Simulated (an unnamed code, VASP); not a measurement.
# Cross-check of Al22Ga12N12O33 (amorphous Al2O3 against GaN(10-10), 12.1 A) between VASP and the unnamed code, part 2 of 2

One calculation is typed for both programs; each brings its own data sets. How far apart do they land? The cell is taken from a series of runs on this material, whose earlier steps may have relaxed, scaled, displaced or heated it; both programs get it as it stands.

VASP 6.6.1 and the unnamed code.

So far: Set-up; the unnamed code: single point, PBE.

### Step 3. VASP: single point, PBE

Level of this step: PBE; plane waves and PAW (Ga_d, N, Al, O) (VASP).

The same cell, functional, mesh and smearing now go to VASP, with its own data sets.

Lines of VASP's logs that name or quote its potential files are left out.

INCAR reads:

```
SYSTEM = Al22Ga12N12O33
PREC = Accurate
ENCUT = 520
EDIFF = 1E-06
NELM = 120
ISMEAR = -1
SIGMA = 0.025
LREAL = Auto
ALGO = Normal
GGA = PE
NBANDS = 590
LORBIT = 11
LWAVE = .FALSE.
LCHARG = .FALSE.
ISIF = 2
LASPH = .TRUE.
GGA_COMPAT = .FALSE.
EFERMI = MIDGAP
```

POSCAR reads:

```
Al22Ga12N12O33
1.0
   10.4600000000      0.0000000000      0.0000000000
    0.0000000000      9.6300000000      0.0000000000
    0.0000000000      0.0000000000     17.5640700000
Ga N Al O
24 24 44 66
Direct
    0.9983600000      0.0151500000      0.2590700000
    0.2667100000      0.0098400000      0.0385300000
    0.0025900000      0.1737000000      0.0931300000
    0.2519100000      0.1681400000      0.2090000000
    0.0192700000      0.3488800000      0.2589700000
    0.2374600000      0.3431000000      0.0525300000
    0.9936000000      0.5050400000      0.0971500000
    0.2513600000      0.5049300000      0.2084900000
    0.9969300000      0.6801000000      0.2502100000
    0.2367400000      0.6745000000      0.0515300000
    0.9987500000      0.8451500000      0.0927400000
    0.2469200000      0.8385700000      0.2109200000
    0.5011000000      0.0024000000      0.2599300000
    0.7329900000      0.0092900000      0.0491500000
    0.4944100000      0.1760900000      0.1067600000
    0.7535400000      0.1710900000      0.2091400000
    0.5062400000      0.3310300000      0.2691200000
    0.7410500000      0.3421900000      0.0555200000
    0.4944100000      0.5048000000      0.1140200000
    0.7512600000      0.4980600000      0.2152900000
    0.4909300000      0.6691600000      0.2679100000
    0.7387000000      0.6699700000      0.0615000000
    0.4924000000      0.8430500000      0.1069300000
    0.7473400000      0.8378700000      0.2069200000
    0.0735800000      0.0068500000      0.0336700000
    0.3156700000      0.0003700000      0.2623600000
    0.0618300000      0.1749000000      0.2031400000
    0.3085100000      0.1734900000      0.1001000000
    0.0581000000      0.3421600000      0.0497100000
    0.3211200000      0.3368600000      0.2552500000
[... 122 atom lines left out ...]
    0.3798400000      0.3714600000      0.5759500000
    0.0680500000      0.7206000000      0.3471000000
    0.3965000000      0.1758700000      0.3816000000
    0.1961200000      0.6725300000      0.7728100000
    0.1300800000      0.5823000000      0.9065500000
    0.7099400000      0.0563200000      0.9360000000
```

KPOINTS reads:

```
Automatic mesh
0
Gamma
1 1 1
0 0 0
```

PAW data sets: Ga_d, N, Al and O (PBE family, release 64).

Started as:

```
export OMP_NUM_THREADS=3
mpirun -np 1 vasp_gam
```

Numbers of over 12 decimals in the logs are rounded to 6 here.

Output:

```text
[banner, memory and clock lines left out]
running    1 mpi-ranks, on    1 nodes
[...]
Offloading initialized ...    1 GPUs detected
[...]
LDA part: xc-table for (Slater+PW92), standard interpolation
 POSCAR, INCAR and KPOINTS ok, starting setup
[...]
entering main loop
       N       E                     dE             d eps       ncg     rms          rms(c)
DAV:   1     0.233509068902E+05    0.23351E+05   -0.36004E+05  1196   0.252E+03
DAV:   2     0.542970504651E+04   -0.17921E+05   -0.16857E+05  1180   0.772E+02
DAV:   3    -0.445512917358E+03   -0.58752E+04   -0.54332E+04  1660   0.330E+02
DAV:   4    -0.121340617563E+04   -0.76789E+03   -0.75614E+03  1680   0.129E+02
[...]
DAV:  18    -0.108494290126E+04   -0.72006E-05   -0.94978E-05  1544   0.341E-02    0.126E-02
DAV:  19    -0.108494290236E+04   -0.10993E-05   -0.34032E-05  1768   0.231E-02    0.764E-03
DAV:  20    -0.108494290231E+04    0.54009E-07   -0.94733E-06  1360   0.130E-02
   1 F= -.10849429E+04 E0= -.10849429E+04  d E =-.189148E-12
```

From OUTCAR (step 3):

```text
  FREE ENERGIE OF THE ION-ELECTRON SYSTEM (eV)
  ---------------------------------------------------
  free  energy   TOTEN  =     -1084.9429023093 eV

  energy  without entropy=    -1084.9429023093  energy(sigma->0) =    -1084.94290231

[... 1 further part left out ...]
```

The run ends at a pressure of -0.80 GPa, with forces up to 0.71 eV/Å.

### Step 4. Differences

Known differences besides the potentials themselves: the cutoff is 420 eV in the unnamed code and 520 eV in VASP (PREC = Accurate, projectors in real space). Total energies have different zeros and are not compared.

Compared:

```
              quantity  unnamed  VASP  difference
gap on the k mesh (eV)   1.544  1.522      +0.022
```

Forces on 9 of the 158 atoms, those with the largest forces and the largest differences (eV/Å; atoms numbered as in POSCAR):

```
atom        unnamed x, y, z           VASP x, y, z
 Ga2  -0.131, -0.081, 0.591  -0.133, -0.078, 0.617
 Ga5  -0.176, 0.092, -0.589  -0.175, 0.090, -0.604
 Ga6   -0.238, 0.032, 0.619   -0.281, 0.027, 0.654
Ga10  -0.057, -0.048, 0.583  -0.077, -0.054, 0.612
Al89  -0.091, -0.233, 0.510  -0.071, -0.240, 0.521
O103  0.216, -0.060, -0.468  0.240, -0.054, -0.510
O129  -0.031, -0.064, 0.251  -0.033, -0.045, 0.289
O136   0.111, 0.098, -0.555   0.115, 0.096, -0.562
O154    0.018, 0.069, 0.536    0.034, 0.068, 0.569
```

The forces differ by 12 meV/Å r.m.s., which is 7.0 % of the r.m.s. force of 0.173 eV/Å (both taken over all components). A gap on the mesh is an upper bound, since the band edges may lie between its points.

### Step 5. Summary of results

* r.m.s. force difference (single point, PBE): 12 meV/Å

**Reading.** The r.m.s. force difference is 12 meV/Å (single point, PBE), at about the 12 meV/Å picked in this series as the mark of a large difference. What causes the difference of the single point, PBE pair stays open here. How closely two codes agree says nothing of how well the functional describes the real material.

[Lines on the potential files, build, host, timing and source positions are cut from VASP's logs without a mark.]

[Logs are printed without paths, hosts, clocks, repeated set-up lines and the standing remarks that a program may print on its own settings, such as how far it seeks lower states.]

[Hosts, paths, dates, database ids (printed as entryN), source tags and the programs' standing remarks are cut or masked in the printed files.]

[VASP runs that did not converge can be left out without a line of their own.]
